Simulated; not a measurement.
input.yaml

```yaml
crystal:
  lattice:
    - [-1.4199773547, 1.7248531687, 1.2656857969]
    - [1.7248531687, -1.4199773547, 1.2656857969]
    - [2.9413256059, 2.9413256059, -0.7073051853]
  atoms:
    - { symbol: Ni, position: [0.0416460737, 0.9583539263, 1.0], spin: 0.7 }
    - { symbol: Ni, position: [0.7083539263, 0.2916460737, 0.5], spin: 0.7 }
hamiltonian:
  xc: revpbe
  pseudopotentials:
    kind: paw
    paw:
      Ni: "pseudopotentials/Ni.paw"
basis:
  ecutwfc: 420
  fft_grid_basis: typed
kpoints:
  mp_grid: { grid: [16, 16, 9], shift: [0, 0, 0] }
magnetization:
  spin_polarized: true
scf:
  occupations: { method: fermi_dirac, width: 0.05 }
  lower_state_search: "off"
output:
  stress: true
```

Terminal output

```
Engine: dft, x86_64-unknown-linux-gnu
Pseudopotentials: kind: paw
Pseudopotential: Ni, paw, valence charge 18, recommended cutoff 420 eV (normal) 
Functional definition: revPBE
  parameter kappa = 1.245
  parameter beta = 0.06672455060314922
  exchange = pbe_x(kappa = kappa, mu = beta*pi^2/3)
  correlation = pbe_c(beta = beta)
Crystal: 2 atoms, lattice volume = 24.093 Å³
Basis set: ecut = 420 eV, 465 PW (Γ)
Bands: 23, of which v1, the nominal top of the filled ones, is band 18 counted from 1 (17 counted from 0)
Symmetry: 4 space group operations
Space group: C2/c (ITA 15), of the structure as read, at distance tolerance 2.9e-5 Å
Magnetic group: BNS 15.85 (UNI 92), of the structure as read, at distance tolerance 2.9e-5 Å
k-points: 617 of 2304
Non-local potential: Ni, projectors of the file, l = 0: 3, l = 1: 2, l = 2: 3, l = 3: 1
PAW form: soft (Blöchl's): semilocal exchange-correlation on the pseudo side does not see the compensation charge
PAW frozen core: Ni, regenerated for the run's functional, and the local potential with it (the file was generated under x = pbe(κ = 0.804, μ = 0.2195149727645171), c = pbe(β = 0.06672455060314922))
PAW one-centre angular grid: Ni, 590 points (default); XC on 64 Gauss nodes
Initial density: superposition of atomic densities (chi_scale 0.1, normalization cell)
Starting moments: Σ|m| = 1.4 μB on 2 of 2 sites
Initial wavefunctions: pseudopotential atomic-orbital guess
Functional: x = revpbe(κ = 1.245, μ = 0.2195149727645171), c = pbe(β = 0.06672455060314922)
iter 1 solved again at ethr=1.53e-3 eV; its pass at ethr=3.10e-3 eV (dr2=5.49e-1 eV) is discarded
SCF iter   1: F=—  HF=-11686.503254 eV  |F-HF|=—  |Δ(HF+E_count)|=         —  Δρ=3.85e-2 (↑3.85e-2 ↓2.75e-2)  dr2=5.49e-1  dr2_m=1.25e-2  M=1.214 μB ∫|m|=1.278 μB  β_m=0.30  ethr=1.53e-3  ⟨swp⟩=1.0  Hψ=143056  notcnv=0
SCF iter   2: F=—  HF=-11686.472712 eV  |F-HF|=—  |Δ(HF+E_count)|=   3.05e-2  Δρ=1.75e-2 (↑1.75e-2 ↓5.62e-3)  dr2=4.20e-2  dr2_m=2.12e-2  M=1.276 μB ∫|m|=1.357 μB  β_m=1.00  ethr=1.53e-3  ⟨swp⟩=2.7  Hψ=44745  notcnv=0
SCF iter   3: F=—  HF=-11686.472887 eV  |F-HF|=—  |Δ(HF+E_count)|=   1.75e-4  Δρ=9.82e-3 (↑9.82e-3 ↓3.11e-3)  dr2=2.27e-2  dr2_m=3.37e-3  M=1.271 μB ∫|m|=1.420 μB  β_m=1.00  ethr=1.17e-4  ⟨swp⟩=2.1  Hψ=41405  notcnv=0  defer=10
SCF iter   4: F=—  HF=-11686.465262 eV  |F-HF|=—  |Δ(HF+E_count)|=   7.63e-3  Δρ=4.07e-3 (↑2.29e-3 ↓4.07e-3)  dr2=3.43e-4  dr2_m=2.07e-3  M=1.295 μB ∫|m|=1.465 μB  β_m=1.00  ethr=6.31e-5  ⟨swp⟩=2.0  Hψ=39912  notcnv=0  defer=14
SCF iter   5: F=—  HF=-11686.469296 eV  |F-HF|=—  |Δ(HF+E_count)|=   4.03e-3  Δρ=3.01e-3 (↑1.21e-3 ↓3.01e-3)  dr2=3.77e-4  dr2_m=9.31e-4  M=1.316 μB ∫|m|=1.493 μB  β_m=1.00  ethr=9.52e-7  ⟨swp⟩=2.8  Hψ=53639  notcnv=0  defer=14
SCF iter   6: F=—  HF=-11686.473167 eV  |F-HF|=—  |Δ(HF+E_count)|=   3.87e-3  Δρ=2.34e-3 (↑1.00e-3 ↓2.34e-3)  dr2=2.64e-4  dr2_m=6.09e-4  M=1.333 μB ∫|m|=1.516 μB  β_m=1.00  ethr=9.52e-7  ⟨swp⟩=2.0  Hψ=46744  notcnv=0  defer=14
SCF iter   7: F=—  HF=-11686.475637 eV  |F-HF|=—  |Δ(HF+E_count)|=   2.47e-3  Δρ=1.77e-3 (↑8.58e-4 ↓1.77e-3)  dr2=1.23e-4  dr2_m=3.75e-4  M=1.347 μB ∫|m|=1.533 μB  β_m=1.00  ethr=7.35e-7  ⟨swp⟩=1.5  Hψ=34623  notcnv=0  defer=14
SCF iter   8: F=—  HF=-11686.477459 eV  |F-HF|=—  |Δ(HF+E_count)|=   1.82e-3  Δρ=1.27e-3 (↑8.68e-4 ↓1.27e-3)  dr2=2.60e-5  dr2_m=2.50e-4  M=1.358 μB ∫|m|=1.547 μB  β_m=0.30  ethr=3.42e-7  ⟨swp⟩=2.0  Hψ=36135  notcnv=0  defer=14
Mixer restart at iter 8: flushing history
spin-set hold released at iteration 8 (site moments contracting): the magnetisation degrees of freedom join the quasi-Newton model from the next iteration; the mixer history was flushed
SCF iter   9: F=—  HF=-11686.479296 eV  |F-HF|=—  |Δ(HF+E_count)|=   1.84e-3  Δρ=1.66e-3 (↑1.46e-3 ↓1.66e-3)  dr2=8.42e-6  dr2_m=5.37e-4  M=1.367 μB ∫|m|=1.558 μB  β_m=0.42  ethr=7.22e-8  ⟨swp⟩=2.0  Hψ=48870  notcnv=0  defer=14
SCF iter  10: F=—  HF=-11686.481544 eV  |F-HF|=—  |Δ(HF+E_count)|=   2.25e-3  Δρ=2.32e-3 (↑1.15e-3 ↓2.32e-3)  dr2=2.00e-4  dr2_m=6.58e-4  M=1.395 μB ∫|m|=1.593 μB  β_m=0.78  ethr=2.34e-8  ⟨swp⟩=3.3  Hψ=63598  notcnv=0  defer=14
SCF iter  11: F=—  HF=-11686.483224 eV  |F-HF|=—  |Δ(HF+E_count)|=   1.68e-3  Δρ=4.35e-3 (↑3.21e-3 ↓4.35e-3)  dr2=7.65e-3  dr2_m=8.68e-5  M=1.402 μB ∫|m|=1.609 μB  β_m=0.52  ethr=2.34e-8  ⟨swp⟩=3.1  Hψ=79359  notcnv=0  defer=21  recentre
SCF iter  12: F=—  HF=-11686.481767 eV  |F-HF|=—  |Δ(HF+E_count)|=   1.46e-3  Δρ=6.94e-5 (↑6.94e-5 ↓6.61e-5)  dr2=1.03e-6  dr2_m=5.92e-7  M=1.411 μB ∫|m|=1.618 μB  β_m=0.76  ethr=2.34e-8  ⟨swp⟩=3.1  Hψ=78873  notcnv=0  defer=59
SCF iter  13: F=—  HF=-11686.481768 eV  |F-HF|=—  |Δ(HF+E_count)|=   8.63e-7  Δρ=3.79e-5 (↑3.79e-5 ↓3.23e-5)  dr2=4.20e-7  dr2_m=9.45e-8  M=1.411 μB ∫|m|=1.618 μB  β_m=0.88  ethr=2.86e-9  ⟨swp⟩=1.8  Hψ=38132  notcnv=0  defer=58
SCF iter  14: F=-11686.481768 eV  HF=-11686.481768 eV  |F-HF|=4.69e-9  |Δ(HF+E_count)|=   1.52e-7  Δρ=9.78e-6 (↑2.42e-6 ↓9.78e-6)  dr2=1.11e-8  dr2_m=5.03e-9  M=1.411 μB ∫|m|=1.619 μB  ethr=2.78e-10  ⟨swp⟩=3.1  Hψ=109197  notcnv=0
SCF 1 converged in 14 iterations: F = -11686.481768 eV  dr2 = 1.11e-8
SCF converged after 14 iterations
Magnetization: 1.4112 μB (18.7056 up, 17.2944 down)
Absolute magnetization: 1.6203 μB (∫|ρ↑−ρ↓|, with the PAW one-centre terms)
Spin contamination: 0.0190 ħ² per cell (⟨S²⟩ above its minimum at these occupations)
Per-site moments (μB) at R_I (Å): [(0.7495262730953902, 1.0592028683345132), (0.7495262730953894, 1.0592028683345132)]
Free energy (F): -11686.481768 eV
Harris-Foulkes:  -11686.481768 eV  (|F-HF|=4.69e-9)
Internal energy: -11686.441521 eV  (E = F + TS)
E sigma→0 (E₀):  -11686.461645 eV
Entropy (-TS):   -0.040247 eV (-20.124 meV/atom)
Fermi energy:    16.116158 eV
--- Per-component energies (eV) ---
  E_band       = -637.759507
  E_kinetic    = 560.155186
  E_local      = -7209.101428  (includes V_loc(G=0)·N_el)
  E_nonlocal   = 1273.617003
  E_hartree    = 3003.663827
  E_xc         = -167.586570
  E_vxc        = -215.751032  (∫ρ·V_xc dr)
  E_paw        = -3269.128461  (= ΣΔE_a)
  E_vpaw       = -1054.018867  (= ΣTr[D̂ρ^β])
  E_aug_tail   = 0.000954  (compensation charges beyond the density's cutoff)
  E_ewald      = -5877.999068
  E_core_change = -0.062964  (= ΣΔE_core)
  E_smearing   = -0.040247  (= −TS)
  E_closure    = -0.000000  (closes the sum)
  Σ components = -11686.481768   (vs F -11686.481768, Δ=0.00e0)
--- Stress (GPa, compression-positive) ---
      -11.549018      -0.173638       0.032411
       -0.173638     -11.549018       0.032411
        0.032411       0.032411     -11.389637
  P = ⅓ Tr σ = -11.4959 GPa (-114.959 kbar)
```

Command:

```sh
dft run input.yaml --threads 2 --pin off --max-ram 5120MiB --backend cpu --events-out ev --progress --plain --runs-dir out
```

On 2 threads of Intel(R) Xeon(R) Platinum 8488C (Sapphire Rapids) (shared host) this took about 28 s of wall time and 50 s of CPU time.
